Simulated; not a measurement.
The elements of this relaxed trial crystal are hidden behind letters.

```
lattice vectors (Å)
  -1.6282    1.6282    6.9377
   1.6282   -1.6282    6.9377
   1.6282    1.6282   -6.9377
fractional positions
X 0.6748 0.6748 0.0000
X 0.3252 0.3252 0.0000
Z 0.0000 0.0000 0.0000
Q 0.3986 0.8986 0.5000
Q 0.1014 0.6014 0.5000
Q 0.7500 0.2500 0.5000
```

The calculation used an electronic-structure code, DFT PBE, scalar-relativistic, plane waves, PAW. Settings of the last relaxation (6-atom cell): 420 eV, 12×12×12 k points, Gaussian smearing of 0.02 eV, no spin polarisation.

- Space group: I-4m2 (No. 119)
- Conventional cell: a = 3.256 Å, c = 13.875 Å
- Volume per atom: 12.26 Å³
- Density: 4.76 g/cm³
- Energy over the elements: −0.798 eV/atom
- Gap on the 12×12×12 mesh of the 6-atom cell: 1.64 eV

Energies are uncorrected and count from the elements' standard states at the same level.

Question: X is a p-block element of period 3, Z is a p-block element of period 5 and Q is a p-block element of period 2. Which elements are they?

Answer: X = Al, Z = In, Q = N, so the formula is Al2InN3. Density times volume gives a mean mass of 4.76 × 12.26/1.6605 = 35.1 u per atom, and this set has 35.1 u. Around Al lie 4 N at 1.92–1.93 Å; In has 4 N at 2.15 Å; N on a site of symmetry 2mm has 2 Al at 1.92 Å and 2 In at 2.15 Å; 1 more site not described. Other sets within the hints have nearly the same mass, so mass alone doesn't settle it; this one was computed.

Kohn–Sham gaps at this level usually fall short of measured ones. Symmetry constrained the relaxation, so the result can be a saddle point. Another cell of the same search, in Cmc2_1, lies 64 meV/atom lower, so this cell isn't the stable form at this level.

Run times: 3 of the runs behind this (PBE cell relaxation; inputs of 6 to 12 atoms) needed 31 s to 2.9 min of wall time each, on one thread of Intel Xeon at 2.5 GHz (Skylake/Cascade Lake). Launch command: `dft run input.yaml --threads 1 --pin off --max-ram 2560MiB --backend cpu --events-out ev --progress --plain --runs-dir out`. The hosts were shared with other jobs. The program was a development build.
